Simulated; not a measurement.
A trial cell of AlB₅Sb₆, before relaxation:

Space group P-4m2 (No. 115). a = 3.811 Å, b = 3.811 Å, c = 16.168 Å, α = 90.00°, β = 90.00°, γ = 90.00°
```tsv
atom	site	symmetry	x	y	z
Al	1a	-4m2	0.0000	0.0000	0.0000
B	2e	2mm.	0.0000	0.0000	0.6667
B	1c	-4m2	0.5000	0.5000	0.5000
B	2f	2mm.	0.5000	0.5000	0.1667
Sb	2g	2mm.	0.5000	0.0000	0.5833
Sb	2g	2mm.	0.5000	0.0000	0.2500
Sb	2g	2mm.	0.0000	0.5000	0.0833
```

Computed with DFT PBE, scalar-relativistic, plane waves, PAW. Cutoff 420 eV, Gaussian smearing, Γ-centred meshes. Cell and atoms relax first on a coarse mesh and then on a converged one. In between, the cell is made exact in the group found at 0.06 Å. The steps can't lower the symmetry of their start. No spin polarisation.

A guess keeps its type if space group and coordination stay and the shape of the cell changes little (axis ratios within about 15 %, angles within 6°); the volume may change.

Task: Does it keep its structure type, or change into something else?

Result: It keeps its type. The symmetry stays P-4m2 (No. 115). The volume per atom grows by 2.5 %, from 19.6 to 20.1 Å³. The shortest distance goes from 2.33 Å (Al–Sb and B–Sb) to 2.31 Å (B–Sb). The ratio c/a of the conventional cell changes by a factor of 1.02. Counting neighbours within 15 % of an atom's shortest distance, the start has Al 4, B 4, Sb 4 and the end Al 4, B 4, Sb 4.

The last run used a 10×10×4 mesh (in the run's order of axes) for its 12-atom cell and Gaussian smearing of 0.01 eV. Spin–orbit coupling, which can matter for Sb, is left out. A structure relaxed within its symmetry needn't be a true minimum.

Wall-clock times with 12 atoms in the input, where recorded: PBE single point, 12 s; PBE cell relaxation (2 runs), 89 s to 11 min each. They ran on one thread of Intel Xeon at 2.5 GHz (Skylake/Cascade Lake). Launch command: `dft run input.yaml --threads 1 --pin off --max-ram 2560MiB --backend cpu --events-out ev --progress --plain --runs-dir out`. This isn't a like-for-like benchmark. The hosts were shared, so the times are rough. The program was a development build.
